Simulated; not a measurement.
The guess for GaS5 was proposed by analogy with related compounds (I4/m, No. 87). Its size is a guess.

```
Ga S
1.0
    -3.75000    3.75000    2.31000
     3.75000   -3.75000    2.31000
     3.75000    3.75000   -2.31000
Ga S
1 5
Cartesian
  0.0000 0.0000 0.0000
  3.0000 1.5750 2.3100
  5.3250 0.7500 0.0000
  -1.5750 3.0000 2.3100
  0.7500 2.1750 0.0000
  0.0000 0.0000 2.3100
```

Level of theory: DFT PBE, scalar-relativistic, plane waves, PAW. Cutoff 420 eV, Gaussian smearing, Γ-centred meshes. Cell and atoms relax first on a coarse mesh, the cell is then made exact in the group found at 0.06 to 0.08 Å, and last on a converged mesh; the steps can't lower the symmetry of their start. No spin polarisation.

A guess keeps its type if space group and coordination stay and the shape of the cell changes little (axis ratios within about 15 %, angles within 6°); the volume may change.

Question: Will the relaxed cell still be of the starting type?

Answer: It doesn't keep its type. The symmetry goes from I4/m (No. 87) to I4/mmm (No. 139). The volume per atom shrinks by 5.7 %, from 21.7 to 20.4 Å³. The shortest distance goes from 2.30 Å (Ga–S) to 2.39 Å (Ga–S). Counting neighbours within 15 % of an atom's shortest distance, the start has Ga 6, S 1/2 and the end Ga 6, S 4/6. In detail, at the end around Ga lie 6 S at 2.39–2.48 Å; S on a site of symmetry m2m is surrounded by 2 S at 2.39 Å, 1 Ga at 2.48 Å and 1 S at 2.59 Å; S on a site of symmetry 4/mmm is surrounded by 2 Ga at 2.39 Å and 4 S at 2.59 Å.

```
CELL_PARAMETERS angstrom
-3.58061 3.58061 2.38843
3.58061 -3.58061 2.38843
3.58061 3.58061 -2.38843
ATOMIC_POSITIONS crystal
Ga 0.00000 0.00000 0.00000
S 0.75532 0.75532 0.51064
S 0.24468 0.75532 0.00000
S 0.75532 0.24468 0.00000
S 0.24468 0.24468 0.48936
S 0.50000 0.50000 0.00000
```

The last run used an 8×8×8 mesh for its 6-atom cell and Gaussian smearing of 0.10 eV. An odd number of electrons in the primitive cell allows no gap without spin; a larger cell or a magnetic state could open one. A structure relaxed within its symmetry needn't be a true minimum. Another cell of the same search, in I-4, lies 70 meV/atom lower, so this cell isn't the stable form at this level.

In counts of neighbours, a slash parts the counts of unlike sites.

Time and hardware: 3 of the runs behind this (PBE cell relaxation; inputs of 6 atoms) took 34 to 94 s of wall time each, on one thread of Intel Xeon Platinum 8488C (Sapphire Rapids). Launch command: `dft run input.yaml --threads 1 --pin off --max-ram 2560MiB --backend cpu --events-out ev --progress --plain --runs-dir out`. The hosts were shared, so the times are rough. The program was a development build.
